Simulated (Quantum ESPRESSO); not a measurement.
# GaP (F-43m): tuning a phonon run for speed, part 3 of 6

Wanted: the cheapest sound settings for the phonons of GaP (F-43m).

Quantum ESPRESSO 7.5; DFT LDA, scalar-relativistic, plane waves, PseudoDojo norm-conserving pseudopotentials.

So far. Step 8 (Zone-centre response, 32 ranks, 1 pool): The highest optical mode without the LO-TO term lies at 365.2 cm⁻¹, +0.0 from the run before; 25 response iterations. Step 10 (Linear response at Γ, 16 ranks, 16 pools): The highest optical mode without the LO-TO term lies at 365.2 cm⁻¹, +0.0 from the run before; 25 response iterations. The relaxed cell has a = 5.387 Å (conventional setting).

### 12. Zone-centre response, 16 ranks, 1 pool

It starts from a fresh copy of the ground state of step 11.

Input file ph.in:

```
phonons
 &inputph
    prefix='x',
    outdir='./tmp',
    fildyn='s.dyn',
    tr2_ph=1.0d-18,
    epsil=.true.,
 /
0.000000000000 0.000000000000 0.000000000000
```

Started as:

```
OMP_NUM_THREADS=1 mpirun -n 16 ph.x -nk 1 -in ph.in > ph.out
```

Output:

```text
[banners, grids, parts of the stress and lines that vanish by symmetry left out]
[banner, memory and clock lines left out]
Program PHONON v.7.5

[...]
Exchange-correlation= PW
                           (   1   4   0   0   0   0   0)
[...]
kinetic-energy cut-off    =      80.0000  Ry
     charge density cut-off    =     320.0000  Ry
     convergence threshold     =      1.0E-18
[...]
Exchange-correlation= PW
                           (   1   4   0   0   0   0   0)
[...]
q = (   0.0000000   0.0000000   0.0000000 )
     25 Sym.Ops. (with q -> -q+G )
     G cutoff =  840.1492  (   1599 G-vectors)     FFT grid: ( 45, 45, 45)
     number of k points=    29
[...]
Mode symmetry, T_d (-43m)  point group:
[...]
Dielectric constant
[...]
End of electric fields calculation
          Dielectric constant in cartesian axis
          (      11.587915895      -0.000000000       0.000000000 )
[...]
Ey  (        0.00000        2.04106        0.00000 )
      Ez  (        0.00000        0.00000        2.04106 )
           atom    2  P     Mean Z*:       -2.16062
      Ex  (       -2.16062        0.00000       -0.00000 )
      Ey  (        0.00000       -2.16062        0.00000 )
      Ez  (       -0.00000        0.00000       -2.16062 )
          Effective charges Sum: Mean:       -0.11956
[...]
Effective charges (d Force / dE) in cartesian axis with asr applied:
           atom    1  Ga    Mean Z*:        2.10084
[...]
atom    2  P     Mean Z*:       -2.10084
[...]
q = (    0.000000000   0.000000000   0.000000000 )
[...]
freq (    1) =       0.096262 [THz] =       3.210950 [cm-1]
     freq (    2) =       0.096262 [THz] =       3.210950 [cm-1]
     freq (    3) =       0.096262 [THz] =       3.210950 [cm-1]
     freq (    4) =      10.949910 [THz] =     365.249685 [cm-1]
     freq (    5) =      10.949910 [THz] =     365.249685 [cm-1]
     freq (    6) =      10.949910 [THz] =     365.249685 [cm-1]
[...]
Mode symmetry, T_d (-43m)  point group:
     freq (   1-   3) =          3.2  [cm-1]   --> T_2  G_15 P_4   I+R
     freq (   4-   6) =        365.2  [cm-1]   --> T_2  G_15 P_4   I+R
```

Elapsed: 2.1 min, on 16 MPI ranks of Arm Neoverse N1, host not shared; 33 min of CPU time.

The highest optical mode without the LO-TO term lies at 365.2 cm⁻¹, +0.0 from the run before; 25 response iterations.

### 13. Ground state, 8 ranks, 8 pools

Input file scf.in:

```
 &control
    calculation='scf',
    prefix='x',
    outdir='./tmp',
    pseudo_dir='./pseudo',
    tprnfor=.true.,
    tstress=.true.,
 /
 &system
    ibrav=2,
    celldm(1)=10.18082769,
    nat=2,
    ntyp=2,
    ecutwfc=80.0,
    occupations='fixed',
    nbnd=11,
 /
 &electrons
    conv_thr=1.0d-12,
    mixing_beta=0.7,
    electron_maxstep=100,
 /
ATOMIC_SPECIES
 Ga     69.7230  Ga.upf
 P      30.9738  P.upf
ATOMIC_POSITIONS crystal
 Ga     0.000000000   0.000000000   0.000000000
 P      0.250000000   0.250000000   0.250000000
K_POINTS automatic
 8 8 8 0 0 0
```

Started as:

```
OMP_NUM_THREADS=1 mpirun -n 8 pw.x -nk 8 -in scf.in > scf.out
```

Output:

```text
[banners, grids, parts of the stress and lines that vanish by symmetry left out]
[banner, memory and clock lines left out]
Program PWSCF v.7.5

[...]
kinetic-energy cutoff     =      80.0000  Ry
     charge density cutoff     =     320.0000  Ry
     scf convergence threshold =      1.0E-12
[...]
Exchange-correlation= SLA  PW   NOGX NOGC
                           (   1   4   0   0   0   0   0)
[...]
24 Sym. Ops. (no inversion) found
[...]
number of k points=    29
[...]
End of self-consistent calculation
[...]
highest occupied, lowest unoccupied level (ev):     7.8252    9.2629
!    total energy              =    -166.69867242 Ry
[...]
convergence has been achieved in  11 iterations
[...]
atom    1 type  1   force =     0.00000000    0.00000000    0.00000000
     atom    2 type  2   force =     0.00000000    0.00000000    0.00000000
     Total force =     0.000000     Total SCF correction =     0.000000
[...]
total   stress  (Ry/bohr**3)                   (kbar)     P=       -0.29
[...]
XML data file, charge density, pseudopotentials, collected wavefunctions
```

Elapsed: 8.2 s, on 8 MPI ranks; 65 s of CPU time.

### 14. Zone-centre response, 8 ranks, 8 pools

It starts from a fresh copy of the ground state of step 13.

ph.in is that of step 12.

Started as:

```
OMP_NUM_THREADS=1 mpirun -n 8 ph.x -nk 8 -in ph.in > ph.out
```

Output:

```text
[banners, grids, parts of the stress and lines that vanish by symmetry left out]
[banner, memory and clock lines left out]
Program PHONON v.7.5

[...]
Exchange-correlation= PW
                           (   1   4   0   0   0   0   0)
[...]
kinetic-energy cut-off    =      80.0000  Ry
     charge density cut-off    =     320.0000  Ry
     convergence threshold     =      1.0E-18
[...]
Exchange-correlation= PW
                           (   1   4   0   0   0   0   0)
[...]
q = (   0.0000000   0.0000000   0.0000000 )
     25 Sym.Ops. (with q -> -q+G )
     G cutoff =  840.1492  (  25605 G-vectors)     FFT grid: ( 45, 45, 45)
     number of k points=    29
[...]
Mode symmetry, T_d (-43m)  point group:
[...]
Dielectric constant
[...]
End of electric fields calculation
          Dielectric constant in cartesian axis
          (      11.587914390       0.000000000      -0.000000000 )
[...]
Ey  (       -0.00000        2.04106       -0.00000 )
      Ez  (        0.00000       -0.00000        2.04106 )
           atom    2  P     Mean Z*:       -2.16062
      Ex  (       -2.16062        0.00000        0.00000 )
      Ey  (        0.00000       -2.16062        0.00000 )
      Ez  (        0.00000        0.00000       -2.16062 )
          Effective charges Sum: Mean:       -0.11956
[...]
Effective charges (d Force / dE) in cartesian axis with asr applied:
           atom    1  Ga    Mean Z*:        2.10084
[...]
atom    2  P     Mean Z*:       -2.10084
[...]
q = (    0.000000000   0.000000000   0.000000000 )
[...]
freq (    1) =       0.098984 [THz] =       3.301763 [cm-1]
     freq (    2) =       0.098984 [THz] =       3.301763 [cm-1]
     freq (    3) =       0.098984 [THz] =       3.301763 [cm-1]
     freq (    4) =      10.949924 [THz] =     365.250152 [cm-1]
     freq (    5) =      10.949924 [THz] =     365.250152 [cm-1]
     freq (    6) =      10.949924 [THz] =     365.250152 [cm-1]
[...]
Mode symmetry, T_d (-43m)  point group:
     freq (   1-   3) =          3.3  [cm-1]   --> T_2  G_15 P_4   I+R
     freq (   4-   6) =        365.3  [cm-1]   --> T_2  G_15 P_4   I+R
```

Elapsed: 3.2 min, on 8 MPI ranks.

The highest optical mode without the LO-TO term lies at 365.2 cm⁻¹, +0.0 from the run before; 25 response iterations.

### 15. Self-consistent run for the response, 8 ranks, 1 pool

scf.in is that of step 13.

Started as:

```
OMP_NUM_THREADS=1 mpirun -n 8 pw.x -nk 1 -in scf.in > scf.out
```

Output:

```text
[banners, grids, parts of the stress and lines that vanish by symmetry left out]
[banner, memory and clock lines left out]
Program PWSCF v.7.5

[...]
kinetic-energy cutoff     =      80.0000  Ry
     charge density cutoff     =     320.0000  Ry
     scf convergence threshold =      1.0E-12
[...]
Exchange-correlation= SLA  PW   NOGX NOGC
                           (   1   4   0   0   0   0   0)
[...]
24 Sym. Ops. (no inversion) found
[...]
number of k points=    29
[...]
End of self-consistent calculation
[...]
highest occupied, lowest unoccupied level (ev):     7.8252    9.2629
!    total energy              =    -166.69867242 Ry
[...]
convergence has been achieved in  11 iterations
[...]
atom    1 type  1   force =    -0.00000000   -0.00000000    0.00000000
     atom    2 type  2   force =     0.00000000    0.00000000    0.00000000
     Total force =     0.000000     Total SCF correction =     0.000000
[...]
total   stress  (Ry/bohr**3)                   (kbar)     P=       -0.29
[...]
XML data file, charge density, pseudopotentials, collected wavefunctions
```

Wall time 8.5 s (8 MPI ranks).

### 16. Linear response at Γ, 8 ranks, 1 pool

It starts from a fresh copy of the ground state of step 15.

ph.in is that of step 14.

Started as:

```
OMP_NUM_THREADS=1 mpirun -n 8 ph.x -nk 1 -in ph.in > ph.out
```

Output:

```text
[banners, grids, parts of the stress and lines that vanish by symmetry left out]
[banner, memory and clock lines left out]
Program PHONON v.7.5

[...]
Exchange-correlation= PW
                           (   1   4   0   0   0   0   0)
[...]
kinetic-energy cut-off    =      80.0000  Ry
     charge density cut-off    =     320.0000  Ry
     convergence threshold     =      1.0E-18
[...]
Exchange-correlation= PW
                           (   1   4   0   0   0   0   0)
[...]
q = (   0.0000000   0.0000000   0.0000000 )
     25 Sym.Ops. (with q -> -q+G )
     G cutoff =  840.1492  (   3200 G-vectors)     FFT grid: ( 45, 45, 45)
     number of k points=    29
[...]
Mode symmetry, T_d (-43m)  point group:
[...]
Dielectric constant
[...]
End of electric fields calculation
          Dielectric constant in cartesian axis
          (      11.587912042      -0.000000000      -0.000000000 )
[...]
Ey  (        0.00000        2.04106       -0.00000 )
      Ez  (        0.00000       -0.00000        2.04106 )
           atom    2  P     Mean Z*:       -2.16062
      Ex  (       -2.16062       -0.00000       -0.00000 )
      Ey  (       -0.00000       -2.16062       -0.00000 )
      Ez  (       -0.00000       -0.00000       -2.16062 )
          Effective charges Sum: Mean:       -0.11956
[...]
Effective charges (d Force / dE) in cartesian axis with asr applied:
           atom    1  Ga    Mean Z*:        2.10084
[...]
atom    2  P     Mean Z*:       -2.10084
[...]
q = (    0.000000000   0.000000000   0.000000000 )
[...]
freq (    1) =       0.079449 [THz] =       2.650124 [cm-1]
     freq (    2) =       0.079449 [THz] =       2.650124 [cm-1]
     freq (    3) =       0.079449 [THz] =       2.650124 [cm-1]
     freq (    4) =      10.949855 [THz] =     365.247862 [cm-1]
     freq (    5) =      10.949855 [THz] =     365.247862 [cm-1]
     freq (    6) =      10.949855 [THz] =     365.247862 [cm-1]
[...]
Mode symmetry, T_d (-43m)  point group:
     freq (   1-   3) =          2.7  [cm-1]   --> T_2  G_15 P_4   I+R
     freq (   4-   6) =        365.2  [cm-1]   --> T_2  G_15 P_4   I+R
```

The job ended after 3.6 min (8 MPI ranks).

The highest optical mode without the LO-TO term lies at 365.2 cm⁻¹, +0.0 from the run before; 25 response iterations.

### 17. Self-consistent run for the response, 4 ranks, 4 pools

scf.in is that of step 15.

Started as:

```
OMP_NUM_THREADS=1 mpirun -n 4 pw.x -nk 4 -in scf.in > scf.out
```

Output:

```text
[banners, grids, parts of the stress and lines that vanish by symmetry left out]
[banner, memory and clock lines left out]
Program PWSCF v.7.5

[...]
kinetic-energy cutoff     =      80.0000  Ry
     charge density cutoff     =     320.0000  Ry
     scf convergence threshold =      1.0E-12
[...]
Exchange-correlation= SLA  PW   NOGX NOGC
                           (   1   4   0   0   0   0   0)
[...]
24 Sym. Ops. (no inversion) found
[...]
number of k points=    29
[...]
End of self-consistent calculation
[...]
highest occupied, lowest unoccupied level (ev):     7.8252    9.2629
!    total energy              =    -166.69867242 Ry
[...]
convergence has been achieved in  11 iterations
[...]
atom    1 type  1   force =     0.00000000    0.00000000    0.00000000
     atom    2 type  2   force =    -0.00000000   -0.00000000   -0.00000000
     Total force =     0.000000     Total SCF correction =     0.000000
[...]
total   stress  (Ry/bohr**3)                   (kbar)     P=       -0.29
[...]
XML data file, charge density, pseudopotentials, collected wavefunctions
```

Run time: 15 s. Hardware: 4 MPI ranks; 59 s of CPU time.

### 18. Linear response at Γ, 4 ranks, 4 pools

It starts from a fresh copy of the ground state of step 17.

ph.in is that of step 16.

Started as:

```
OMP_NUM_THREADS=1 mpirun -n 4 ph.x -nk 4 -in ph.in > ph.out
```

Output:

```text
[banners, grids, parts of the stress and lines that vanish by symmetry left out]
[banner, memory and clock lines left out]
Program PHONON v.7.5

[...]
Exchange-correlation= PW
                           (   1   4   0   0   0   0   0)
[...]
kinetic-energy cut-off    =      80.0000  Ry
     charge density cut-off    =     320.0000  Ry
     convergence threshold     =      1.0E-18
[...]
Exchange-correlation= PW
                           (   1   4   0   0   0   0   0)
[...]
q = (   0.0000000   0.0000000   0.0000000 )
     25 Sym.Ops. (with q -> -q+G )
     G cutoff =  840.1492  (  25605 G-vectors)     FFT grid: ( 45, 45, 45)
     number of k points=    29
[...]
Mode symmetry, T_d (-43m)  point group:
[...]
Dielectric constant
[...]
End of electric fields calculation
          Dielectric constant in cartesian axis
          (      11.587913924      -0.000000000       0.000000000 )
[...]
Ey  (        0.00000        2.04106        0.00000 )
      Ez  (        0.00000        0.00000        2.04106 )
           atom    2  P     Mean Z*:       -2.16062
      Ex  (       -2.16062       -0.00000        0.00000 )
      Ey  (       -0.00000       -2.16062        0.00000 )
      Ez  (        0.00000        0.00000       -2.16062 )
          Effective charges Sum: Mean:       -0.11956
[...]
Effective charges (d Force / dE) in cartesian axis with asr applied:
           atom    1  Ga    Mean Z*:        2.10084
[...]
atom    2  P     Mean Z*:       -2.10084
[...]
q = (    0.000000000   0.000000000   0.000000000 )
[...]
freq (    1) =       0.088612 [THz] =       2.955788 [cm-1]
     freq (    2) =       0.088612 [THz] =       2.955788 [cm-1]
     freq (    3) =       0.088612 [THz] =       2.955788 [cm-1]
     freq (    4) =      10.949885 [THz] =     365.248854 [cm-1]
     freq (    5) =      10.949885 [THz] =     365.248854 [cm-1]
     freq (    6) =      10.949885 [THz] =     365.248854 [cm-1]
[...]
Mode symmetry, T_d (-43m)  point group:
     freq (   1-   3) =          3.0  [cm-1]   --> T_2  G_15 P_4   I+R
     freq (   4-   6) =        365.2  [cm-1]   --> T_2  G_15 P_4   I+R
```

It took 6.1 min on 4 MPI ranks; 24 min of CPU time.

The highest optical mode without the LO-TO term lies at 365.2 cm⁻¹, +0.0 from the run before; 25 response iterations.

### 19. Self-consistent run for the response, 4 ranks, 1 pool

scf.in is that of step 17.

Started as:

```
OMP_NUM_THREADS=1 mpirun -n 4 pw.x -nk 1 -in scf.in > scf.out
```

Output:

```text
[banners, grids, parts of the stress and lines that vanish by symmetry left out]
[banner, memory and clock lines left out]
Program PWSCF v.7.5

[...]
kinetic-energy cutoff     =      80.0000  Ry
     charge density cutoff     =     320.0000  Ry
     scf convergence threshold =      1.0E-12
[...]
Exchange-correlation= SLA  PW   NOGX NOGC
                           (   1   4   0   0   0   0   0)
[...]
24 Sym. Ops. (no inversion) found
[...]
number of k points=    29
[...]
End of self-consistent calculation
[...]
highest occupied, lowest unoccupied level (ev):     7.8252    9.2629
!    total energy              =    -166.69867242 Ry
[...]
convergence has been achieved in  11 iterations
[...]
atom    1 type  1   force =     0.00000000    0.00000000    0.00000000
     atom    2 type  2   force =     0.00000000    0.00000000    0.00000000
     Total force =     0.000000     Total SCF correction =     0.000000
[...]
total   stress  (Ry/bohr**3)                   (kbar)     P=       -0.29
[...]
XML data file, charge density, pseudopotentials, collected wavefunctions
```

It took 15 s on 4 MPI ranks; 58 s of CPU time.

### 20. Zone-centre response, 4 ranks, 1 pool

It starts from a fresh copy of the ground state of step 19.

ph.in is that of step 18.

Started as:

```
OMP_NUM_THREADS=1 mpirun -n 4 ph.x -nk 1 -in ph.in > ph.out
```

Output:

```text
[banners, grids, parts of the stress and lines that vanish by symmetry left out]
[banner, memory and clock lines left out]
Program PHONON v.7.5

[...]
Exchange-correlation= PW
                           (   1   4   0   0   0   0   0)
[...]
kinetic-energy cut-off    =      80.0000  Ry
     charge density cut-off    =     320.0000  Ry
     convergence threshold     =      1.0E-18
[...]
Exchange-correlation= PW
                           (   1   4   0   0   0   0   0)
[...]
q = (   0.0000000   0.0000000   0.0000000 )
     25 Sym.Ops. (with q -> -q+G )
     G cutoff =  840.1492  (   6400 G-vectors)     FFT grid: ( 45, 45, 45)
     number of k points=    29
[...]
Mode symmetry, T_d (-43m)  point group:
[...]
Dielectric constant
[...]
End of electric fields calculation
          Dielectric constant in cartesian axis
          (      11.587916039       0.000000000      -0.000000000 )
[...]
Ey  (        0.00000        2.04106       -0.00000 )
      Ez  (        0.00000        0.00000        2.04106 )
           atom    2  P     Mean Z*:       -2.16062
      Ex  (       -2.16062        0.00000       -0.00000 )
      Ey  (        0.00000       -2.16062       -0.00000 )
      Ez  (       -0.00000       -0.00000       -2.16062 )
          Effective charges Sum: Mean:       -0.11956
[...]
Effective charges (d Force / dE) in cartesian axis with asr applied:
           atom    1  Ga    Mean Z*:        2.10084
[...]
atom    2  P     Mean Z*:       -2.10084
[...]
q = (    0.000000000   0.000000000   0.000000000 )
[...]
freq (    1) =       0.097980 [THz] =       3.268268 [cm-1]
     freq (    2) =       0.097980 [THz] =       3.268268 [cm-1]
     freq (    3) =       0.097980 [THz] =       3.268268 [cm-1]
     freq (    4) =      10.949916 [THz] =     365.249899 [cm-1]
     freq (    5) =      10.949916 [THz] =     365.249899 [cm-1]
     freq (    6) =      10.949916 [THz] =     365.249899 [cm-1]
[...]
Mode symmetry, T_d (-43m)  point group:
     freq (   1-   3) =          3.3  [cm-1]   --> T_2  G_15 P_4   I+R
     freq (   4-   6) =        365.2  [cm-1]   --> T_2  G_15 P_4   I+R
```

Wall time 6.5 min (4 MPI ranks); 26 min of CPU time.

The highest optical mode without the LO-TO term lies at 365.2 cm⁻¹, +0.0 from the run before; 25 response iterations.

### 21. Ground state, 2 ranks, 2 pools

scf.in is that of step 19.

Started as:

```
OMP_NUM_THREADS=1 mpirun -n 2 pw.x -nk 2 -in scf.in > scf.out
```

Output:

```text
[banners, grids, parts of the stress and lines that vanish by symmetry left out]
[banner, memory and clock lines left out]
Program PWSCF v.7.5

[...]
kinetic-energy cutoff     =      80.0000  Ry
     charge density cutoff     =     320.0000  Ry
     scf convergence threshold =      1.0E-12
[...]
Exchange-correlation= SLA  PW   NOGX NOGC
                           (   1   4   0   0   0   0   0)
[...]
24 Sym. Ops. (no inversion) found
[...]
number of k points=    29
[...]
End of self-consistent calculation
[...]
highest occupied, lowest unoccupied level (ev):     7.8252    9.2629
!    total energy              =    -166.69867242 Ry
[...]
convergence has been achieved in  11 iterations
[...]
atom    1 type  1   force =    -0.00000000   -0.00000000   -0.00000000
     atom    2 type  2   force =    -0.00000000   -0.00000000   -0.00000000
     Total force =     0.000000     Total SCF correction =     0.000000
[...]
total   stress  (Ry/bohr**3)                   (kbar)     P=       -0.29
[...]
XML data file, charge density, pseudopotentials, collected wavefunctions
```

Run time: 26 s. Hardware: 2 MPI ranks.

(Continued in part 4 of 6.)

[Host names and launcher messages were left out of these logs when they were recorded.]

[Logs are printed without paths, hosts, clocks, repeated set-up lines and the standing remarks that a program may print on its own settings, such as how far it seeks lower states.]

[Hosts, paths, dates, database ids (printed as entryN), source tags and the programs' standing remarks are cut or masked in the printed files.]
